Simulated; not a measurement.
Geometry optimisation: input, command and trajectory.

```yaml
crystal:
  lattice:
    - [1.6932923071, 0.9776227693, 2.8068958385]
    - [-1.6932923071, 0.9776227693, 2.8068958385]
    - [0.0, -1.9552455387, 2.8068958385]
  atoms:
    - { symbol: Ag, position: [0.0, 0.0, 0.0] }
    - { symbol: B, position: [0.5, 0.5, 0.5] }
basis:
  ecutwfc: 420
kpoints:
  mp_grid: { grid: [6, 6, 6] }
hamiltonian:
  xc: pbe
scf:
  occupations: { method: gaussian, width: 0.1 }
  lower_state_search: "off"
output:
  forces: true
  stress: true
  eigenvalues: true
relax:
  adjacent_minimum: "off"
  f_tol: 0.04
  max_steps: 70
  cell: { stress_tol: 0.4 }
```

```bash
dft run input.yaml --threads 1 --pin off --max-ram 2560MiB --backend cpu --events-out ev --progress --plain --runs-dir out
```

Level of theory: DFT PBE, scalar-relativistic, plane waves, PAW.

Of 12 frames 10 are shown, positions in Å and forces in eV/Å; the SCF threshold varies from step to step. Steps run on the plane waves of an earlier cell, with a Pulay correction in the pressure. The basis is chosen afresh for the last frame, the zero of the energies, and at times for earlier ones too; energy and pressure step there, also at an unchanged geometry.

```xyz
2
Lattice="1.6933 0.9776 2.8069 -1.6933 0.9776 2.8069 0.0000 -1.9552 2.8069" Properties=species:S:1:pos:R:3:forces:R:3 pbc="T T T" step=1 free_energy_over_end_meV_per_atom=54.29 pressure_GPa=-5.16
Ag    0.0000    0.0000    0.0000    0.0000    0.0000    0.0000
B     0.0000    0.0000    4.2103    0.0000    0.0000    0.0000
2
Lattice="1.6435 0.9489 2.8149 -1.6435 0.9489 2.8149 0.0000 -1.8978 2.8149" Properties=species:S:1:pos:R:3:forces:R:3 pbc="T T T" step=2 free_energy_over_end_meV_per_atom=35.89 pressure_GPa=0.24
Ag    0.0000    0.0000    0.0000    0.0000    0.0000    0.0000
B     0.0000    0.0000    4.2224    0.0000    0.0000    0.0000
2
Lattice="1.6057 0.9270 2.9080 -1.6057 0.9270 2.9080 0.0000 -1.8541 2.9080" Properties=species:S:1:pos:R:3:forces:R:3 pbc="T T T" step=3 free_energy_over_end_meV_per_atom=32.12 pressure_GPa=1.35
Ag    0.0000    0.0000    0.0000    0.0000    0.0000    0.0000
B     0.0000    0.0000    4.3621    0.0000    0.0000    0.0000
2
Lattice="1.5291 0.8828 3.1800 -1.5291 0.8828 3.1800 0.0000 -1.7656 3.1800" Properties=species:S:1:pos:R:3:forces:R:3 pbc="T T T" step=5 free_energy_over_end_meV_per_atom=12.08 pressure_GPa=0.92
Ag    0.0000    0.0000    0.0000    0.0000    0.0000    0.0000
B     0.0000    0.0000    4.7700    0.0000    0.0000    0.0000
2
Lattice="1.5291 0.8829 3.1994 -1.5291 0.8829 3.1994 0.0000 -1.7657 3.1994" Properties=species:S:1:pos:R:3:forces:R:3 pbc="T T T" step=6 free_energy_over_end_meV_per_atom=11.81 pressure_GPa=0.03
Ag    0.0000    0.0000    0.0000    0.0000    0.0000    0.0000
B     0.0000    0.0000    4.7991    0.0000    0.0000    0.0000
2
Lattice="1.5291 0.8829 3.1994 -1.5291 0.8829 3.1994 0.0000 -1.7657 3.1994" Properties=species:S:1:pos:R:3:forces:R:3 pbc="T T T" step=7 free_energy_over_end_meV_per_atom=10.21 pressure_GPa=0.22
Ag    0.0000    0.0000    0.0000    0.0000    0.0000    0.0000
B     0.0000    0.0000    4.7991    0.0000    0.0000    0.0000
2
Lattice="1.5227 0.8791 3.2267 -1.5227 0.8791 3.2267 0.0000 -1.7583 3.2267" Properties=species:S:1:pos:R:3:forces:R:3 pbc="T T T" step=8 free_energy_over_end_meV_per_atom=9.80 pressure_GPa=-0.04
Ag    0.0000    0.0000    0.0000    0.0000    0.0000    0.0000
B     0.0000    0.0000    4.8400    0.0000    0.0000    0.0000
2
Lattice="1.4436 0.8335 3.4847 -1.4436 0.8335 3.4847 0.0000 -1.6670 3.4847" Properties=species:S:1:pos:R:3:forces:R:3 pbc="T T T" step=10 free_energy_over_end_meV_per_atom=0.41 pressure_GPa=0.56
Ag    0.0000    0.0000    0.0000    0.0000    0.0000    0.0000
B     0.0000    0.0000    5.2270    0.0000    0.0000    0.0000
2
Lattice="1.4420 0.8325 3.5014 -1.4420 0.8325 3.5014 0.0000 -1.6651 3.5014" Properties=species:S:1:pos:R:3:forces:R:3 pbc="T T T" step=11 free_energy_over_end_meV_per_atom=0.29 pressure_GPa=0.11
Ag    0.0000    0.0000    0.0000    0.0000    0.0000    0.0000
B     0.0000    0.0000    5.2521    0.0000    0.0000    0.0000
2
Lattice="1.4420 0.8325 3.5014 -1.4420 0.8325 3.5014 0.0000 -1.6651 3.5014" Properties=species:S:1:pos:R:3:forces:R:3 pbc="T T T" step=12 free_energy_over_end_meV_per_atom=0.00 pressure_GPa=0.16
Ag    0.0000    0.0000    0.0000    0.0000    0.0000    0.0000
B     0.0000    0.0000    5.2521    0.0000    0.0000    0.0000
```

The start puts this composition into another compound's structure type, which needn't suit it. At the end the space group is R-3m (tolerance 0.05 Å).

It took 6.5 s on 1 thread of Intel(R) Xeon(R) 6975P-C (Granite Rapids) (shared host), peak memory 0.33 GiB.

The k mesh is coarse.